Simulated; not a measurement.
**Structure relaxation of MoAu3**

All numbers below come from an electronic-structure code, DFT PBE, scalar-relativistic, plane waves, PAW. Cutoff 420 eV, Γ-centred k mesh, Gaussian smearing, no spin polarisation in the final step.

A relaxed cell is given with its space group left out.

```xyz
4
Lattice="0.0000 3.2630 3.2630 3.2630 0.0000 3.2630 3.2630 3.2630 0.0000" Properties=species:S:1:pos:R:3 pbc="T T T"
Mo    0.0000    0.0000    0.0000
Au    3.2630    3.2630    3.2630
Au    1.6315    1.6315    1.6315
Au    4.8945    4.8945    4.8945
```

Formation energies are uncorrected and refer to the elements' standard structures at the same level.

Q: What space group does it have?

A: Fm-3m (No. 225). Conventional cell: a = 6.526 Å. Around Mo lie 8 Au at 2.83 Å and 6 Au at 3.26 Å; around Au on Wyckoff site b (1 atom of the primitive cell) lie 8 Au at 2.83 Å and 6 Mo at 3.26 Å; Au on Wyckoff site c (2 atoms of the primitive cell) is coordinated by 4 Au at 2.83 Å, 4 Mo at 2.83 Å and 6 Au at 3.26 Å.

Q: What is its formation energy per atom?

A: 0.38 eV/atom.

Q: Is it a metal?

A: Yes, bands cross the Fermi level on the 12×12×12 mesh.

The final run used a 12×12×12 mesh on its 4-atom cell and 0.10 eV smearing. For metals, differences of a few meV/atom aren't resolved. Spin–orbit coupling is left out. The cell came from a trial start, so MoAu3 may not exist in this structure.

Cost: 3 runs of about 0.93 core-minutes in all, on Arm Neoverse V1 (shared hosts).